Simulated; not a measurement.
# Is this SmBr2 structure stable?

It was reached by relaxing an invented guess, and it needn't be the stable form of this composition.

Theory: DFT PBE, scalar-relativistic, plane waves, PAW, and for the lanthanide a 4f-in-core norm-conserving potential. Cutoff 690 eV, Γ-centred 12×12×6 mesh (3-atom cell), Gaussian smearing of 0.10 eV, no spin polarisation.

Space group P-6m2 (No. 187). a = 3.963 Å, b = 3.963 Å, c = 8.136 Å, α = 90.00°, β = 90.00°, γ = 120.00°
```
atom  site  symmetry       x       y       z
  Sm    1b      -6m2  0.0000  0.0000  0.5000
  Br    2i       3m. 0.6667  0.3333  0.2708
```

Formation energies are uncorrected and refer to the elements' standard structures at the same level. The references include crystalline Br.

**Question.** These tests were run: energy against the elements; phonons on a 2×2×1 q mesh. What do they show?

**Answer.**

| test | result |
| --- | --- |
| energy against the elements | −1.66 eV/atom |
| phonons on a 2×2×1 q mesh | no imaginary mode on the mesh |

It fails none of these tests. Whether a mixture of other phases lies lower isn't tested here.

No dispersion correction is applied, so the spacing and binding between layers, chains or molecules are poorly described. An odd number of valence electrons (the lanthanide is held trivalent, its 4f shell in the core) allows no gap without spin; another valence of the lanthanide, a larger cell or a magnetic state could open one. The cell is a metal run without spin; a magnetic state may lie lower. The reference form of Br is held partly by dispersion forces, which this level lacks. The run for the phonons used a 12×12×6 k mesh and Fermi–Dirac smearing of 0.15 eV.

The lanthanide is trivalent by construction, without f bands, f moments or other valences. The reference runs of the other elements, and any phases without the lanthanide, used 420 eV, which shifts energies against them by under 10 meV/atom. The lanthanide's reference is the lowest of its hcp, dhcp and fcc cells.

Wall-clock times, where recorded: PBE single point (3 atoms), 6.1 s; PBE cell relaxation (2 runs, 3 atoms), 97 s to 3.4 min each; PBE phonon run, 15 min. They ran on one thread of Arm Neoverse V2. Launch command: `dft run input.yaml --threads 1 --pin off --max-ram 2560MiB --backend cpu --events-out ev --progress --plain --runs-dir out`. This isn't a like-for-like benchmark. The hosts were shared, and the program was a development build.
